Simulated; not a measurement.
# RuN: computed DOS

```yaml
crystal:
  lattice:
    - [0.00000, 2.15263, 2.15263]
    - [2.15263, 0.00000, 2.15263]
    - [2.15263, 2.15263, 0.00000]
  atoms:
    - { symbol: Ru, position: [0.00000, 0.00000, 0.00000] }
    - { symbol: N, position: [0.50000, 0.50000, 0.50000] }
```

The structure comes from a relaxation in the same program, started in the rocksalt type, and has space group Fm-3m. Whether it is a known phase or the ground state wasn't checked.

Spin polarisation is left out, and whether a magnetic state lies lower isn't shown here.

Computed with DFT, PBE, all-electron LAPW, scalar-relativistic.

The runs use a Γ-centred 14×14×14 k mesh, Fermi–Dirac smearing of 0.08 eV, basis error target 0.5 meV/atom, no spin polarisation.

Q: Which of the resolved shells contributes most within 0.3 eV of the Fermi level?

A: Ru 4d, with 75 % of all states there; N 2p follows with 22 %.

Q: Where is the centre of the filled Ru 4d states between -14 eV and the top of the filled states?

A: -3.29 eV from the Fermi level.

Q: Tabulate the density of states.

A: States per eV and cell, averaged over 0.4 eV, from -5.8 to 3.6 eV, with energies (bin centres) from the Fermi level; empty bins are left out. The partial columns, the largest 4 alone, are projections on Löwdin-orthogonalised atomic shells (those that the program's projection atoms carry: the occupied ones and, for some elements, an empty d or f shell; other empty shells have no column), summed over atoms of an element. Weights on diffuse s and p shells depend on that basis and aren't pure angular character.
```csv
E (eV),total,Ru 4d,N 2p,N 2s,Ru 5s
-5.7,1.65,0.82,0.80,0.01,0.00
-5.3,1.09,0.57,0.51,0.01,0.00
-4.9,0.71,0.33,0.36,0.00,0.00
-4.5,0.48,0.20,0.27,0.00,0.00
-4.1,0.25,0.10,0.15,0.00,0.00
-3.7,0.25,0.12,0.13,0.00,0.00
-3.3,0.44,0.26,0.17,0.00,0.00
-2.9,0.69,0.51,0.17,0.01,0.00
-2.5,0.82,0.64,0.16,0.01,0.00
-2.1,1.01,0.83,0.16,0.01,0.00
-1.7,1.29,1.08,0.17,0.01,0.01
-1.3,1.70,1.47,0.19,0.02,0.01
-0.9,2.70,2.41,0.24,0.03,0.01
-0.5,2.11,1.82,0.24,0.02,0.02
-0.1,2.28,1.73,0.48,0.01,0.04
0.3,2.80,2.06,0.65,0.02,0.06
0.7,0.68,0.43,0.20,0.03,0.01
1.1,0.94,0.58,0.24,0.08,0.02
1.5,1.01,0.60,0.25,0.11,0.02
1.9,1.07,0.62,0.26,0.13,0.03
2.3,1.12,0.62,0.33,0.11,0.03
2.7,1.00,0.53,0.34,0.07,0.02
3.1,0.88,0.46,0.34,0.05,0.01
3.5,0.84,0.42,0.35,0.03,0.01
```

Time and hardware: the run behind this (2 atoms in its input) took 21 s of wall time on one thread (processor not recorded). The program was a development build.
